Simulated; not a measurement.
**In2BiN (ordering on zincblende) by several functionals**

All numbers come from a plane-wave code. These are computed values for a non-magnetic cell that may be hypothetical; none is a measurement.

The cell is In2BiN, ordered on the zincblende lattice (R3m) with 4 atoms a cell (no longer in that coordination); cell and atoms were relaxed with r2SCAN. Space group R3m (No. 160), trigonal; conventional cell a = 3.441 Å, c = 28.579 Å, 24.42 Å³ an atom. N is surrounded by 4 In at 2.15–2.17 Å; Bi is surrounded by 1 In at 2.96 Å and 6 Bi at 3.44 Å; In is surrounded by 3 N at 2.15 Å and 1 Bi at 2.96 Å; In is surrounded by 1 N at 2.17 Å.

```yaml
crystal:
  lattice:
    - [1.72042, 0.99328, 9.52646]
    - [-1.72042, 0.99328, 9.52646]
    - [0.00000, -1.98657, 9.52646]
  atoms:
    - { symbol: N, position: [0.00022, 0.00022, 0.00022] }
    - { symbol: Bi, position: [0.53503, 0.53503, 0.53503] }
    - { symbol: In, position: [0.63850, 0.63850, 0.63850] }
    - { symbol: In, position: [0.07626, 0.07626, 0.07626] }
```

Relaxed lattice by functional, symmetry kept:
```
functional  k mesh  a (Å)   c (Å)  volume (Å³/atom)
       PBE   6×6×6  3.497  28.531             25.18
    r2SCAN   8×8×8  3.441  28.579             24.42
```

Gaps on the r2SCAN cell, each the least over its mesh and the special points:
```
  level  k mesh             gap (eV)  kind  edges  least direct gap (eV)        rough cost
    PBE   8×8×8  none (overlap 3.18)     –      –                      –   27 core-seconds
PBE+SOC   8×8×8  none (overlap 2.66)     –      –                      –  2.2 core-minutes
 r2SCAN   8×8×8  none (overlap 3.49)     –      –                      –   50 core-seconds
```
All runs use a smearing of 0.02 eV.
Wave cutoffs: 420 eV, 500 eV (r2SCAN).
Points off the special ones are mesh points or PBE's searched band edges, reused at the other levels.
Costs come from shared machines and give only the order; PBE's includes the band path.

r2SCAN gives no gap: the lowest nominally empty band dips 3.49 eV below the top of the last filled one (its bottom at F, the top at L–Γ (0.70 of the way from L)), so the cell is a metal or semimetal at this level. With PBE+SOC the bands overlap by 2.66 eV (counted from 1, band 46 peaks at L–Γ (0.75 of the way from L) and band 47 bottoms out at F): no gap.

No level opens a gap, but no hybrid is among them, and semilocal functionals can close a real gap.

Only the levels marked +SOC include spin-orbit coupling.
